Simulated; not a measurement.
These are results of an electronic-structure code, DFT PBE, scalar-relativistic, plane waves, PAW, not measurements. Settings: cutoff 420 eV, Γ-centred meshes spaced at most about 0.3 Å⁻¹, and about 0.25 Å⁻¹ or finer for metals (2π included), Gaussian smearing. Spin is collinear in cells that carry moments; the others ran without spin or lost their moments.

These are static total energies at zero pressure.

Problem. Which of these relaxed structures of VSb₃O is the lowest in energy?
A.
(parallel moments up to 1.2 μB)
```cif
data_structure
_symmetry_space_group_name_H-M 'P-6m2'
_symmetry_Int_Tables_number 187
_cell_length_a 3.9418
_cell_length_b 3.9418
_cell_length_c 8.0511
_cell_angle_alpha 90.000
_cell_angle_beta 90.000
_cell_angle_gamma 120.000
_cell_volume 108.33
loop_
_atom_site_label
_atom_site_type_symbol
_atom_site_symmetry_multiplicity
_atom_site_Wyckoff_symbol
_atom_site_fract_x
_atom_site_fract_y
_atom_site_fract_z
_atom_site_occupancy
V1 V 1 a 0.00000 0.00000 0.00000 1
Sb1 Sb 2 h 0.33333 0.66667 0.81224 1
Sb2 Sb 1 b 0.00000 0.00000 0.50000 1
O1 O 1 f 0.66667 0.33333 0.50000 1
```

B.
(no moments)
```cif
data_structure
_symmetry_space_group_name_H-M 'P4/mmm'
_symmetry_Int_Tables_number 123
_cell_length_a 5.0460
_cell_length_b 5.0460
_cell_length_c 5.0757
_cell_angle_alpha 90.000
_cell_angle_beta 90.000
_cell_angle_gamma 90.000
_cell_volume 129.24
loop_
_atom_site_label
_atom_site_type_symbol
_atom_site_symmetry_multiplicity
_atom_site_Wyckoff_symbol
_atom_site_fract_x
_atom_site_fract_y
_atom_site_fract_z
_atom_site_occupancy
V1 V 1 d 0.50000 0.50000 0.50000 1
Sb1 Sb 1 c 0.50000 0.50000 0.00000 1
Sb2 Sb 2 e 0.50000 0.00000 0.50000 1
O1 O 1 b 0.00000 0.00000 0.50000 1
```

C.
(parallel moments up to 0.2 μB)
```cif
data_structure
_symmetry_space_group_name_H-M 'Pm-3m'
_symmetry_Int_Tables_number 221
_cell_length_a 4.9675
_cell_length_b 4.9675
_cell_length_c 4.9675
_cell_angle_alpha 90.000
_cell_angle_beta 90.000
_cell_angle_gamma 90.000
_cell_volume 122.58
loop_
_atom_site_label
_atom_site_type_symbol
_atom_site_symmetry_multiplicity
_atom_site_Wyckoff_symbol
_atom_site_fract_x
_atom_site_fract_y
_atom_site_fract_z
_atom_site_occupancy
V1 V 1 b 0.50000 0.50000 0.50000 1
Sb1 Sb 3 c 0.50000 0.50000 0.00000 1
O1 O 1 a 0.00000 0.00000 0.00000 1
```

D.
(parallel moments up to 2.8 μB)
```cif
data_structure
_symmetry_space_group_name_H-M 'Pm-3m'
_symmetry_Int_Tables_number 221
_cell_length_a 4.7201
_cell_length_b 4.7201
_cell_length_c 4.7201
_cell_angle_alpha 90.000
_cell_angle_beta 90.000
_cell_angle_gamma 90.000
_cell_volume 105.16
loop_
_atom_site_label
_atom_site_type_symbol
_atom_site_symmetry_multiplicity
_atom_site_Wyckoff_symbol
_atom_site_fract_x
_atom_site_fract_y
_atom_site_fract_z
_atom_site_occupancy
V1 V 1 a 0.00000 0.00000 0.00000 1
Sb1 Sb 3 c 0.50000 0.50000 0.00000 1
O1 O 1 b 0.50000 0.50000 0.50000 1
```

Solution. A. The next of these, B, lies 58 meV/atom higher. Forms: A P-6m2; B P4/mmm; D antiperovskite type, Pm-3m; C antiperovskite type, Pm-3m. Counting Sb or V atoms around O (for each partner element, those within 1.25 times its shortest distance or 1.15 times the sum of covalent radii, where it is the nearest in units of that sum or under 1.3; the shortest distance is added where it exceeds 1.18 times the sum of covalent radii): A has O 3; B has O 4 from 2.5 Å; D has O 6; C has O 12 from 3.5 Å. A holds Sb–Sb pairs (shortest 3.02 Å) (bonds between like non-metal atoms; other contacts aren't counted). All come from invented guesses.

Spin–orbit coupling, which can matter for Sb, is left out. No Hubbard U is applied to the 3d shell of V. Another magnetic order may lie lower. Cells relaxed within their symmetry can be saddle points. Some candidate types were left out of the draw beforehand, so a known form may be missing.
